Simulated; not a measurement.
Level of theory: DFT PBE, scalar-relativistic, plane waves, PAW. Settings: cutoff 420 eV, Γ-centred meshes spaced at most about 0.3 Å⁻¹, and about 0.25 Å⁻¹ or finer for metals (2π included), Gaussian smearing. No spin polarisation.

All energies are static (0 K, no zero-point motion).

**Question.** Which of these relaxed structures of Be2ZnO3 is the lowest in energy?
A. Space group Cc (No. 9), monoclinic, a = 4.944 Å, b = 8.595 Å, c = 5.991 Å, β = 105.3°. Be on its first site is surrounded by 3 O at 1.54–1.59 Å; around Be on its second site lie 3 O at 1.54–1.60 Å; around Zn lie 3 O at 1.93–2.00 Å and 1 O at 2.17 Å; O on its first site has 2 Be at 1.54 Å and 1 Zn at 1.94 Å; 2 more sites not described.
B. Space group P6/mmm (No. 191), hexagonal, a = 5.163 Å, c = 2.999 Å. Be is surrounded by 3 O at 1.49 Å, 5 Be at 2.98–3.00 Å, 6 Zn at 3.34 Å and 6 O at 3.35 Å; around Zn lie 12 O at 2.99 Å, 2 Zn at 3.00 Å and 12 Be at 3.34 Å; O is surrounded by 2 Be at 1.49 Å, 4 O at 2.58 Å, 4 Zn at 2.99 Å and 2 O at 3.00 Å.

**Answer.** A. The other, B, lies 0.75 eV/atom higher. Counting O atoms around Be and Zn (those within 1.25 times the shortest such distance or 1.15 times the sum of covalent radii, 1.27 where that leaves under three; the shortest distance is added where it exceeds 1.18 times the sum of covalent radii): A has Be 3, Zn 4; B has Be 3, Zn 12 from 3.0 Å. Origin: A, invented, then shaken at random and relaxed again; B, invented. Shaken at random and relaxed again, B falls into A, 0.75 eV/atom lower, so it is a saddle point or a shallow minimum. The lowest form computed isn't among them: it has Be and Zn ordered on wurtzite sites, space group Cmc2_1 (No. 36), 8.4 Å³/atom and lies 106 meV/atom below the best shown.

No dispersion correction is applied, so the spacing and binding between layers, chains or molecules are poorly described (P6/mmm), and this can change margins and order among such cells. Cells without such a test can be saddle points. Some structure types and database cells were kept out of the candidates from the start, so a known form may be missing.
